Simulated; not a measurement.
LaRu2Si2: what a change of element does

All numbers are results of PBE, scalar-relativistic (spin polarisation where moments were expected) in a plane-wave PAW code at 420 eV, Gaussian smearing of 0.05 eV, not measurements.

LaRu2Si2 was relaxed to zero pressure in the ThCr2Si2-type structure.

Symmetry: I4/mmm, No. 139, tetragonal system. Conventional cell: a = 4.239 Å, b = 4.239 Å, c = 9.996 Å, α = 90.00°, β = 90.00°, γ = 90.00°. La (site symmetry 4/mmm) is surrounded by 8 Ru at 3.28 Å and 10 Si at 3.30 to 3.61 Å. Around Ru (site symmetry -4m2) lie 4 Si at 2.39 Å. Around Si (site symmetry 4mm) lie 4 Ru at 2.39 Å. Neighbours are those within 15 % of a site's shortest distance, so a longer bond may be listed from one end only.

Results for LaRu2Si2: a (Å) 4.239, c (Å) 9.996, V (Å³/atom) 17.96, shortest unlike bond (Å) 2.39, gap (eV) metal, B0 (GPa) 117, E_f (eV/atom) -0.87.

Problem. All La is replaced by Lu and the cell relaxed again in the same space group. What comes out?

Solution. LuRu2Si2: a (Å) 4.157, c (Å) 9.479, V (Å³/atom) 16.38, shortest unlike bond (Å) 2.37, gap (eV) metal, B0 (GPa) 158, E_f (eV/atom) -0.85.

The volume changes by −8.8 %, or −3.0 % in mean length, and the shortest unlike bond by -0.02 Å. The bulk modulus goes from 117.3 to 157.7 GPa, as V^−3.2: with like bonding the larger cell is the softer. From La to Lu the volume falls from 17.96 to 16.38 Å³/atom, 0.22 % in length per added proton. This is the lanthanide contraction: the added 4f electrons screen the growing nuclear charge poorly, so the outer shells shrink.

The heavy elements are treated without spin–orbit coupling. E_f is the formation energy from the elements run alike, at 0 K, without zero-point energy; it is good to about 0.01 eV/atom as a calculation.

All runs used the PAW datasets of the set soft_2.

Wall-clock times with 5 atoms in the input, where recorded: PBE fixed-volume relaxation (14 runs), 20 to 30 s each; PBE single point (2 runs), 31 to 38 s each. They ran on 4 threads of Arm Neoverse V1 or Arm Neoverse V2. Launch command: `dft run input.yaml --threads 4 --pin off --max-ram 8192MiB --backend cpu --events-out ev --progress --plain --runs-dir out`. Each time covers all that its run computed. The hosts were shared with other jobs. The program was a development build.
